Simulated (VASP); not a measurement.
LaAs:

```xyz
2
Lattice="0.0000 3.1020 3.1020 3.1020 0.0000 3.1020 3.1020 3.1020 0.0000" Properties=species:S:1:pos:R:3 pbc="T T T"
La    0.0000    0.0000    0.0000
As    3.1020    3.1020    3.1020
```

The cell was built by a generator and needn't be a form met in nature.

Base run:

| Quantity | Value |
| --- | --- |
| Program | VASP 6.6.1 |
| Functional | r2SCAN |
| Potentials or basis | VASP PAW PBE potentials, release 64 (La, As) |
| Cutoff | 520 eV |
| k mesh | 6 × 6 × 6 |
| Occupations | fermi-dirac, width 0.02 eV |
| Spin | no spin polarisation |

Its results: band gap on the k mesh 0.07 eV, indirect (least direct gap 0.41 eV); pressure -0.1 GPa.

**Question.** The run is repeated on the same cell with these changes: further incar settings from ALGO = Normal; EDIFF = 1e-07; NBANDS = 15 to ALGO = Normal; EDIFF = 1e-06; NBANDS = 15; dispersion from none to rVV10. What comes out?

**Answer.** Band gap on the k mesh 0.04 eV, indirect (least direct gap 0.39 eV); pressure -0.8 GPa.

Caveats: the PAW data sets were made with another functional, which shifts forces and pressure a little; spin-orbit coupling is left out, which moves the levels of the heavy elements.

A k mesh can miss the band edges.

Cost: of two timed runs behind this (inputs of 2 atoms), the shorter took 91 s of wall time and the longer 3.3 min, on one MPI rank of Intel Xeon Platinum 8488C (Sapphire Rapids). Of these: r2SCAN single point, 91 s. Launch command: `mpirun -np 1 vasp_std > vasp.out`. The hosts were shared, so the times are rough.
